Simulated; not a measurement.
**Phonons of CaC2-type BaO2**

Method: PBEsol, scalar-relativistic; no spin polarisation; PAW, 420 eV, Gaussian smearing of 0.05 eV. The datasets are the program's generated set soft_2.

```yaml
crystal:
  lattice:
    - [-1.88678, 1.88678, 3.37731]
    - [1.88678, -1.88678, 3.37731]
    - [1.88678, 1.88678, -3.37731]
  atoms:
    - { symbol: Ba, position: [0.00000, 0.00000, 0.00000] }
    - { symbol: O, position: [0.39124, 0.39124, 0.00000] }
    - { symbol: O, position: [0.60876, 0.60876, 0.00000] }
```

The start was a prototype's sites filled with these elements; the Crystallography Open Database holds the compound in this structure.

Force constants come from finite displacements in a 2×2×2 supercell (the unit cell's 8×8×8 k-mesh, folded to it); the long-range dipole term is included. Points in reciprocal vectors of this cell: Γ = (0.000, 0.000, 0.000), X = (0.000, 0.000, 0.500), P = (0.250, 0.250, 0.250), N = (0.000, 0.500, 0.000), M = (0.500, 0.500, -0.500), S = (0.328, 0.672, -0.328), S0 = (-0.328, 0.328, 0.328), R = (-0.156, 0.156, 0.500), G = (0.500, 0.500, -0.156).

Problem. Is the structure dynamically stable along this path, and where does the spectrum end?

Solution. Yes: no branch is imaginary beyond numerical noise. The highest frequency is 921 cm⁻¹, at M. Points that don't fit the supercell are interpolated. At Γ the polar modes depend on the direction of approach; the table gives the limit along the path's first leg.

Frequencies at the named points (cm⁻¹, imaginary ones negative):
```
point                            ω (cm⁻¹)
    Γ       0 0 0 161 164 164 171 349 916
    X   76 84 118 167 175 212 222 232 916
    P  80 109 109 142 142 223 242 242 914
    N   73 81 124 148 165 199 204 316 917
    M   63 63 126 152 152 195 195 272 921
    S  71 111 138 167 176 178 233 252 920
   S0  71 111 138 167 176 178 233 252 920
    R  92 108 111 173 175 205 216 241 917
    G  92 108 111 173 175 205 216 241 917
```

Problem. What does the harmonic approximation give for the vibrational free energy, entropy and heat capacity?

Solution. Zero-point energy 45.4 meV/atom.
```json
{"T (K)": "100", "F_vib (meV/atom)": "41.3", "S (J/K per mole of atoms)": "10.6", "C_V (J/K per mole of atoms)": "14.5"}
{"T (K)": "200", "F_vib (meV/atom)": "23.6", "S (J/K per mole of atoms)": "22.7", "C_V (J/K per mole of atoms)": "19.8"}
{"T (K)": "300", "F_vib (meV/atom)": "-4.5", "S (J/K per mole of atoms)": "31.1", "C_V (J/K per mole of atoms)": "21.6"}
{"T (K)": "400", "F_vib (meV/atom)": "-40.2", "S (J/K per mole of atoms)": "37.5", "C_V (J/K per mole of atoms)": "22.7"}
{"T (K)": "500", "F_vib (meV/atom)": "-81.9", "S (J/K per mole of atoms)": "42.6", "C_V (J/K per mole of atoms)": "23.3"}
{"T (K)": "600", "F_vib (meV/atom)": "-128.3", "S (J/K per mole of atoms)": "46.9", "C_V (J/K per mole of atoms)": "23.7"}
{"T (K)": "700", "F_vib (meV/atom)": "-178.9", "S (J/K per mole of atoms)": "50.6", "C_V (J/K per mole of atoms)": "24.0"}
{"T (K)": "800", "F_vib (meV/atom)": "-233.1", "S (J/K per mole of atoms)": "53.8", "C_V (J/K per mole of atoms)": "24.2"}
{"T (K)": "900", "F_vib (meV/atom)": "-290.4", "S (J/K per mole of atoms)": "56.7", "C_V (J/K per mole of atoms)": "24.4"}
{"T (K)": "1000", "F_vib (meV/atom)": "-350.5", "S (J/K per mole of atoms)": "59.3", "C_V (J/K per mole of atoms)": "24.5"}
```

The highest mode, 921 cm⁻¹, is worth 1320 K. At 300 K the heat capacity has reached 87 % of the classical limit 3R = 24.9 J/K per mole of atoms, since the stiffer modes are still partly frozen out.

Run time: 91 s on 4 threads of Arm Neoverse V2, with other jobs on the host, peak memory 1.8 GiB.

 Spin–orbit coupling, which matters for such heavy elements, is left out.
